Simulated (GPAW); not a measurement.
Input of a GPAW 26.7.0 run:

run.py

```python
from ase.dft.bandgap import bandgap
from ase.io import read, write
from ase.units import GPa
from gpaw import GPAW, PW

atoms = read('AgAu.xyz')

calc = GPAW(mode=PW(600),
            xc='LDA',
            kpts={'size': (9, 9, 6), 'gamma': True},
            occupations={'name': 'fermi-dirac', 'width': 0.05},
            setups={'Ag': '11'},
            nbands=-13,
            convergence={'density': 1e-05, 'energy': 1e-05},
            maxiter=150,
            txt='gpaw.txt')
atoms.calc = calc
energy = atoms.get_potential_energy()
forces = atoms.get_forces()
stress = atoms.get_stress()
calc.write('gs.gpw')
write('result.traj', atoms)
print(f'Energy: {energy:.6f} eV')
print('Forces (eV/A):')
print(forces.round(4))
print('Stress (GPa):', (stress / GPa).round(3))
print('Fermi level:', round(calc.get_fermi_level(), 4), 'eV')
print(f'Gap: {bandgap(calc)[0]:.4f} eV, direct: {bandgap(calc, direct=True)[0]:.4f} eV')
```

The input AgAu.xyz:

```xyz
2
Lattice="3.0573803200 0.0000000000 0.0000000000 0.0000000000 3.0573803200 0.0000000000 0.0000000000 0.0000000000 4.2952929800" Properties=species:S:1:pos:R:3 pbc="T T T"
Ag     0.0000000000      0.0000000000      0.0000000000
Au     1.5286901600      1.5286901600      2.1476464900
```

Potentials or basis: the program's PAW data sets (release 1.2.1) made for this functional, other valence, pw.

The run is started by

```sh
$ OMP_NUM_THREADS=1 python run.py
```

Question: Predict the pressure.

Answer: -17.9 GPa.

Question: What does it give for the band gap on the k mesh?

Answer: None (metal or under the smearing width).

Stress tensor (GPa, compression positive):
```
-18.24   0.00   0.00
  0.00 -18.24   0.00
  0.00   0.00 -17.10
```

Caveat: with these Cu and Au data sets, volumes or pressures lay over 1.5 % or 2 GPa off other programs in two to four cells of ten. Spin-orbit coupling is left out, which matters for the levels of Au.

The LDA single point behind this (2 atoms in its input) took 24 s (wall time) on one thread of Intel Xeon Platinum 8488C (Sapphire Rapids). The host was shared with other jobs.
